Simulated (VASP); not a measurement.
# LiF: convergence, relaxation of the atoms

LiF, P1 (no. 1), 8 atoms in the cell. PBE, relaxation of the atoms; PAW potentials F, Li_sv (PBE set). VASP 6.6.1.

Wanted: energy within 1 meV/atom; two shortest distances of each atom within 0.01 Å.

POSCAR:
```
LiF
1.0
    4.0280000000      0.0000000000      0.0000000000
    0.0000000000      4.0280000000      0.0000000000
    0.0000000000      0.0000000000      4.0280000000
F Li
4 4
Direct
    0.5110940000      0.5071440000      0.5015370000
   -0.0172640000      0.0085840000      0.5035320000
   -0.0040850000      0.5030070000      0.0021250000
    0.5102090000     -0.0064990000      0.0052570000
   -0.0075170000     -0.0097900000     -0.0124390000
    0.5154510000      0.4936950000     -0.0091760000
    0.4917010000     -0.0114120000      0.4959940000
    0.0004100000      0.5152700000      0.5131700000
```

The series start from Force threshold EDIFFG (eV/Å): -0.02; Electronic threshold EDIFF (eV): 1e-6; Relaxation method: conjugate gradient, POTIM 0.5; Mixing and least electronic steps: default. Each series keeps the choices made before it, and each single choice may use up half of a tolerance.

## Force threshold EDIFFG (eV/Å)

| Force threshold EDIFFG (eV/Å) | Energy less reference (meV/atom) | Two shortest distances of each atom, largest deviation (Å) | SCF iterations |
|---|---|---|---|
| -0.1 | 0.2 | 0.018 | 39 |
| -0.05 | 0.1 | 0.012 | 47 |
| -0.03 | 0.0 | 0.002 | 53 |
| -0.02 | 0.0 | 0.002 | 53 |
| -0.01 | 0.0 | 0.001 | 61 |
| -0.005 | 0.0 | 0.001 | 61 |
| -0.002 (reference) | 0.0 | 0.000 | 69 |

Chosen: -0.03, the loosest value from which every tighter one stays within half of the tolerance.

The chosen run and the next tighter one took the same steps, so the threshold itself isn't tested here.

## Electronic threshold EDIFF (eV)

| Electronic threshold EDIFF (eV) | Energy less reference (meV/atom) | Two shortest distances of each atom, largest deviation (Å) | SCF iterations | Time (s) |
|---|---|---|---|---|
| 0.001 | 0.0 | 0.003 | 37 | 26 |
| 0.0001 | 0.0 | 0.001 | 45 | 31 |
| 1e-5 | 0.0 | 0.001 | 47 | 30 |
| 1e-6 | 0.0 | 0.000 | 53 | 32 |
| 1e-7 (reference) | 0.0 | 0.000 | 63 | 37 |

Chosen: 0.001.

## Relaxation method

| Relaxation method | Energy less reference (meV/atom) | Two shortest distances of each atom, largest deviation (Å) | SCF iterations |
|---|---|---|---|
| conjugate gradient, POTIM 0.5 | 0.0 | 0.000 | 37 |
| conjugate gradient, POTIM 0.2 | 0.0 | 0.002 | 46 |
| conjugate gradient, POTIM 1.0 | 0.0 | 0.002 | 36 |
| quasi-Newton, POTIM 0.5 | 0.0 | 0.004 | 29 |
| quasi-Newton, POTIM 0.3, 10 steps kept | 0.0 | 0.003 | 32 |
| quasi-Newton, POTIM 0.5, at least 5 electronic steps | 0.0 | 0.001 | 45 |
| damped dynamics, POTIM 0.2, SMASS 0.4 | 0.0 | 0.002 | 45 |
| damped dynamics, POTIM 0.4, SMASS 0.8 | 0.0 | 0.002 | 33 |
| velocity quench, POTIM 0.1 | 0.0 | 0.003 | 27 |

Chosen: velocity quench, POTIM 0.1; it ran faster than the first row here, though the host's load varied.

## Mixing and least electronic steps

| Mixing and least electronic steps | Energy less reference (meV/atom) | Two shortest distances of each atom, largest deviation (Å) | SCF iterations | Time (s) |
|---|---|---|---|---|
| default | 0.0 | 0.000 | 27 | 17 |
| MAXMIX 40 | 0.0 | 0.003 | 29 | 16 |
| NELMIN 4 | 0.0 | 0.002 | 38 | 19 |
| NELMIN 4, MAXMIX 40 | 0.0 | 0.003 | 34 | 16 |
| ALGO Fast | -0.1 | 0.004 | 46 | 25 |

Chosen: default; no other choice that stays within half of the tolerance saves 30 % of the time.

## All choices together

| Input | Energy less reference (meV/atom) | Two shortest distances of each atom, largest deviation (Å) | Time (s) |
|---|---|---|---|
| program defaults (naive) | 0.0 | 0.005 | 21 |
| chosen settings | 0.1 | 0.009 | 17 |
| reference settings throughout | 0.0 | 0.000 | 46 |

The tolerance is met.

## The input

INCAR:
```
SYSTEM = LiF
  ALGO = Normal
  EDIFF = 0.001
  EDIFFG = -0.03
  ENCUT = 600
  IBRION = 3
  ISIF = 2
  ISMEAR = 0
  KPAR = 8
  LASPH = .TRUE.
  LCHARG = .FALSE.
  LREAL = .FALSE.
  LWAVE = .FALSE.
  NELM = 100
  NSW = 150
  POTIM = 0.1
  PREC = Normal
  SIGMA = 0.05
```

KPOINTS:
```
k-points
0
Gamma
  4 4 4
```

Commands:
```
cat potpaw_PBE.64/F/POTCAR potpaw_PBE.64/Li_sv/POTCAR > POTCAR
mpirun -np 8 vasp_std > vasp.out
```

The naive input happens to agree within the tolerance here, in 21 s.

Limits: the start was distorted on purpose (atoms moved at random), so the space group given is the start's and not the crystal's.

The chosen input took VASP 6.6.1 17 s on 8 cores (Intel Xeon Platinum 8488C (Sapphire Rapids)), a shared host.

## An input that fails: ionic step far too long

VASP's message: internal error in: us.F  at line: 1398 internal ERROR SETYLM_AUG: -37 27 1211 11 -38 26 26 If you are not a developer, you should not encounter this problem. Please submit a bug report.

Changes against the starting input:
```
- NELM = 100
- IBRION = 2
- NSW = 150
- POTIM = 0.5
+ NELM = 60
+ IBRION = 3
+ NSW = 30
+ POTIM = 5.0
+ SMASS = 0.4
```
